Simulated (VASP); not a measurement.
Write the native input for VASP 6.6.1 that does the following.

```
Task                   : relaxation of cell and atoms
Functional             : PBE
Potentials or basis    : VASP PAW PBE potentials, release 64 (Hf_pv, Si, O)
Cutoff                 : 520 eV
k mesh                 : 3 × 3 × 3
Occupations            : gaussian, width 0.15 eV
Spin                   : no spin polarisation
Further INCAR settings : PREC = Normal; LREAL = Auto; ALGO = Fast; EDIFF = 0.0001; IBRION = 2; EDIFFG = -0.08; NSW = 24; ISIF = 3
```

The structure of HfSiO4 lies in POSCAR:

```
HfSiO4
1.0
    4.5494511600      0.0000000000      0.0000000000
    0.0000000000      4.5494511600      0.0000000000
    0.0000000000      0.0000000000      5.5607408100
Hf Si O
2 2 8
Direct
    0.0000000000      0.5000000000      0.5000000000
    0.5000000000      0.0000000000      0.5000000000
    0.0000000000      0.0000000000      0.0000000000
    0.5000000000      0.5000000000      0.0000000000
    0.2989000100      0.7989000100      0.0000000000
    0.2010999900      0.2989000100      0.0000000000
    0.7010999900      0.2010999900      0.0000000000
    0.7989000100      0.7010999900      0.0000000000
    0.0000000000      0.0000000000      0.2842000100
    0.5000000000      0.5000000000      0.7157999900
    0.0000000000      0.0000000000      0.7157999900
    0.5000000000      0.5000000000      0.2842000100
```

The cell was built by a generator and needn't be a form met in nature.

These files were run (other wordings do the same):

INCAR

```
ALGO = Fast
EDIFF = 1E-4
EDIFFG = -0.08
ENCUT = 520
GGA = PE
IBRION = 2
ISIF = 3
ISMEAR = 0
KPAR = 2
LASPH = T
LCHARG = F
LREAL = Auto
LWAVE = F
NELM = 60
NSW = 24
PREC = Normal
SIGMA = 0.15
```

KPOINTS

```
k-points
0
Gamma
  3 3 3
```

Potentials or basis: VASP PAW PBE potentials, release 64 (Hf_pv, Si, O).

Launch:

```sh
$ cat potpaw_PBE.64/Hf_pv/POTCAR potpaw_PBE.64/Si/POTCAR potpaw_PBE.64/O/POTCAR > POTCAR
$ mpirun -np 2 vasp_std > vasp.out
```

It gave:

```json
{
  "Relaxed volume": "9.90 Å³/atom",
  "Relaxed cell": "a = 4.455 Å, b = 4.455 Å, c = 5.986 Å, α = 90.00°, β = 90.00°, γ = 90.00°",
  "Space group after relaxing (to 0.05 Å)": "P4/mbm (No. 127)",
  "Energy gained by relaxing": "414.8 meV/atom",
  "Ionic steps": "18",
  "Pressure after relaxing": "0.0 GPa",
  "Largest force after relaxing": "0.045 eV/Å",
  "Band gap on the k mesh": "none (metal or under the smearing width)"
}
```

Caveat: the k mesh is coarse (spacing up to 0.46 Å⁻¹), so the values aren't converged; the relaxation stopped at a loose force limit of 0.08 eV/Å, so its end isn't a converged minimum.

It took 2.7 min on 2 MPI ranks on Intel(R) Xeon(R) Platinum 8259CL CPU @ 2.50GHz (Skylake/Cascade Lake), with other jobs on the host, peak memory 0.18 GiB a rank.
